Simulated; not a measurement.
# ZrPt in the CsCl-type structure

Level of theory: DFT, PBEsol, scalar-relativistic, no spin polarisation; plane waves to 420 eV with PAW datasets, 10×10×10 k-mesh, Gaussian smearing of 0.05 eV; PAW files: the program's generated set soft_2.

```
Zr Pt
1.0
     3.31434    0.00000    0.00000
     0.00000    3.31434    0.00000
     0.00000    0.00000    3.31434
Zr Pt
1 1
Cartesian
  0.0000 0.0000 0.0000
  1.6572 1.6572 1.6572
```

The start was a prototype's sites filled with these elements; the Crystallography Open Database holds the compound in this structure.

The cell is relaxed to zero pressure at this level.

The cell has space group Pm-3m (read at 0.01 Å). In it the stress is 0.00, 0.00, 0.00, 0.00, 0.00, 0.00 GPa and the largest force component 0.000 eV/Å. Each change below starts from this cell, without further relaxation. Stress is in GPa, positive in compression, in the order xx, yy, zz, yz, xz, xy; energies are counted from the cell above and are free energies with the smearing's entropy, which match forces and stress in a metal.

Task: What happens when atom 1 (Zr) is moved by 0.12 Å along x?

Result: The energy changes by 27.1 meV per cell, and the force on it along the shift is -0.446 eV/Å (−F/u = 3.72 eV/Å²). Stress: 0.83, 0.83, 0.83, 0.00, 0.00, 0.00.
```tsv
atom	Fx (eV/Å)	Fy	Fz
Zr1	-0.446	0.000	0.000
Pt2	0.446	0.000	0.000
```
In a harmonic crystal the energy would rise by −½F·u = ½ × 3.72 × 0.12² eV = 26.8 meV, which matches.

Task: What stress follows from an engineering strain of 2 % in yy, atoms carried along?

Result: -3.11, -4.25, -3.11, 0.00, 0.00, 0.00 GPa; the energy changes by 10.1 meV per cell.
The change of the stress over the strain gives a clamped-atom stiffness of about 212 GPa for this component, a secant value that lies under the elastic constant in tension and over it in compression, by several per cent for each per cent of strain.
In a harmonic crystal the energy would rise by V(½Cε² − σ₀ε), with σ₀ the stress of the unstrained cell, = 9.7 meV, close to the run's value; the rest has the sign of the anharmonic part, which a secant stiffness overstates.

These numbers lack spin–orbit coupling.

Time and hardware: 3 timed runs behind this (PBEsol single point; inputs of 2 atoms) took 2.2 to 3.5 s of wall time each, on 4 threads (processor not recorded). The program was a development build.
